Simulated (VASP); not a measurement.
# Settings for F₂: excited state by fixed occupations

F₂, molecule in box, 2 atoms in the cell. LDA, excited states by fixed occupations; PAW potentials F (LDA set). VASP 6.6.1.

Wanted: vertical excitation within 0.03 eV; triplet within 0.03 eV.

Electron moved: highest filled to lowest empty level.

POSCAR of the starting run:
```
F
1.0
    9.1680000000      0.0000000000      0.0000000000
    0.0000000000      8.7250000000      0.0000000000
    0.0000000000      0.0000000000      9.1900000000
F
2
Direct
    0.4363096900      0.5243444000      0.4678998900
    0.5636903100      0.4756556000      0.5321001100
```

The series start from Algorithm at fixed occupations: Damped, LDIAG false; Cutoff (eV): 430; SCF threshold (eV): 1e-5; Vacuum (Å): 8. Each series keeps the choices made before it, and each single choice may use up half of a tolerance. Times cover all steps of a run.

## Algorithm at fixed occupations

| Algorithm at fixed occupations | Vertical excitation (eV) | Triplet (eV) |
|---|---|---|
| Damped, LDIAG false | 3.989 | 3.387 |
| All, LDIAG false | 3.989 | 3.387 |
| VeryFast, LDIAG false | 3.989 | 3.387 |
| Normal | no result | no result |

Chosen: Damped, LDIAG false.

## Cutoff (eV)

| Cutoff (eV) | Vertical excitation (eV) | Triplet (eV) |
|---|---|---|
| 300 | 4.184 | 3.610 |
| 360 | 4.052 | 3.459 |
| 430 | 3.989 | 3.387 |
| 520 | 3.978 | 3.374 |
| 650 (reference) | 3.977 | 3.373 |

Chosen: 430, the loosest value from which every tighter one stays within half of the tolerance.

## SCF threshold (eV)

| SCF threshold (eV) | Vertical excitation (eV) | Triplet (eV) |
|---|---|---|
| 0.0001 | 3.989 | 3.387 |
| 1e-5 | 3.989 | 3.387 |
| 1e-6 (reference) | 3.989 | 3.387 |

Chosen: 0.0001.

## Vacuum (Å)

| Vacuum (Å) | Vertical excitation (eV) | Triplet (eV) | Time (s) |
|---|---|---|---|
| 6 | 3.993 | 3.390 | 5.4 |
| 8 | 3.989 | 3.387 | 11 |
| 10 | 3.990 | 3.388 | 20 |
| 12 (reference) | 3.989 | 3.388 | 32 |

Chosen: 6.

## All choices together

| Input | Vertical excitation (eV) | Triplet (eV) | Time (s) |
|---|---|---|---|
| fixed occupations from random orbitals, ALGO = Normal, at the starting cutoff and vacuum (naive) | no result | no result | 36 |
| chosen settings | 3.993 | 3.390 | 5.4 |
| reference settings throughout | 3.977 | 3.373 | 95 |

The tolerance is met.

## The input

INCAR.step1:
```
SYSTEM = F
  ALGO = Normal
  EDIFF = 1E-4
  ENCUT = 430
  GGA = CA
  ISMEAR = 0
  ISPIN = 2
  ISYM = 0
  LASPH = .True.
  LCHARG = .False.
  LMAXMIX = 4
  LORBIT = 11
  LREAL = .False.
  LWAVE = .True.
  MAGMOM = 2*0
  NBANDS = 15
  NELM = 200
  NUPDOWN = 0
  PREC = Accurate
  SIGMA = 0.01
  VOSKOWN = 1
```

INCAR.step2:
```
SYSTEM = F
  ALGO = Damped
  EDIFF = 1E-4
  ENCUT = 430
  FERDO = 6*1 1*0 1*1 8*0
  FERWE = 7*1 9*0
  GGA = CA
  ISMEAR = -2
  ISPIN = 2
  ISTART = 1
  ISYM = 0
  LASPH = .True.
  LCHARG = .False.
  LDIAG = .False.
  LMAXMIX = 4
  LORBIT = 11
  LREAL = .False.
  LWAVE = .False.
  MAGMOM = 2*0
  NBANDS = 16
  NELM = 300
  PREC = Accurate
  SIGMA = 0.01
  TIME = 0.4
  VOSKOWN = 1
```

INCAR.step3, as INCAR.step2 but for:
```
- FERDO = 6*1 1*0 1*1 8*0
- FERWE = 7*1 9*0
+ FERDO = 6*1 10*0
+ FERWE = 8*1 8*0
```

KPOINTS:
```
k-points
0
Gamma
  1 1 1
```

POSCAR:
```
F
1.0
    7.1680000000      0.0000000000      0.0000000000
    0.0000000000      6.7250000000      0.0000000000
    0.0000000000      0.0000000000      7.1900000000
F
2
Direct
    0.4185384600      0.5315845800      0.4589707900
    0.5814615400      0.4684154200      0.5410292100
```

Commands (each step's output is kept before the next begins):
```
cat potpaw_LDA.64/F/POTCAR > POTCAR
cp INCAR.step1 INCAR
mpirun -np 4 vasp_gam > vasp.out
cp WAVECAR WAVECAR.0
cp INCAR.step2 INCAR
mpirun -np 4 vasp_gam > vasp.out
cp WAVECAR.0 WAVECAR
cp INCAR.step3 INCAR
mpirun -np 4 vasp_gam > vasp.out
```

Limits: The excited determinant mixes singlet and triplet.

The chosen input took VASP 6.6.1 5.4 s on 4 cores (AMD EPYC 9R45 (Zen 5)), a shared host.
